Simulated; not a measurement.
Fluorite SrBr2, relaxed with r2SCAN in a PAW code. Space group Fm-3m (No. 225), cubic; a = 7.405 Å in the conventional setting, 33.84 Å³ an atom. Sr has 8 Br at 3.21 Å; Br has 4 Sr at 3.21 Å.

The axes x, y and z are those of this cell:
```xyz
3
Lattice="0.0000 3.7026 3.7026 3.7026 0.0000 3.7026 3.7026 3.7026 0.0000" Properties=species:S:1:pos:R:3 pbc="T T T"
Sr    0.0000    0.0000    0.0000
Br    1.8513    1.8513    1.8513
Br    5.5538    5.5538    5.5538
```

Unstrained: The PBE gap is indirect, 4.193 eV (X to Γ), below the direct gap of 4.512 eV at X. r2SCAN gives an indirect gap of 4.844 eV, from X to Γ; the least direct gap is 4.999 eV at X. HSE06 gives an indirect gap of 5.319 eV, from X to Γ; the least direct gap is 5.639 eV at X. Meshes: PBE 6×6×6, r2SCAN 6×6×6, HSE06 4×4×4. Strains are changes of length per length. After each strain the atoms were relaxed again with r2SCAN within the symmetry that the strain leaves, so tilts or polar shifts that break it weren't tested; points keep the names that they have in the unstrained zone. The cell comes from a prototype generator: it can be a known phase or a hypothetical one. Spin polarisation is off.

**Question.** One strain changed the r2SCAN stress by xx -1.51, yy -1.51, zz -1.51 GPa (compression positive) and the gap by -0.168 eV (PBE), -0.166 eV (r2SCAN), -0.175 eV (HSE06). Which kind of strain was it, and roughly how large?

**Answer.** Isotropic +1.87 % on every length. The pattern of the stress gives the kind; the size needs the stiffness, so it is an estimate.

**Question.** For epitaxial +2.94 % in the xy plane, how far does the free direction move, and what happens to the gap?

**Answer.** The normal strain at zero normal stress is -1.18 %, 0.40 of the in-plane strain with the sign turned. PBE: the gap goes from 4.193 to 3.850 eV (-0.343 eV). r2SCAN: the gap goes from 4.844 to 4.488 eV (-0.356 eV). HSE06: the gap goes from 5.319 to 4.962 eV (-0.357 eV).

The runs are scalar-relativistic, without spin-orbit coupling.

The meshes of the hybrids are coarse, so their gaps aren't converged to the digits shown.

Run times: 12 timed runs behind this (inputs of 3 atoms) took 1.4 s to 2 min of wall time each (median 6.5 s), on 2 to 4 threads (processor not recorded). For example: PBE band structure, 1.4 s on 2 threads; PBE relaxation, 3.2 s on 2 threads; PBE single point (2 runs), 3.2 to 4.1 s each on 4 threads; r2SCAN single point (3 runs), 2.7 to 6.8 s each on 2 to 4 threads; r2SCAN relaxation, 7.1 s on 2 threads; HSE06 single point (3 runs), 26 s to 2 min each on 2 to 4 threads. Each time covers all that its run computed. The program was a development build.
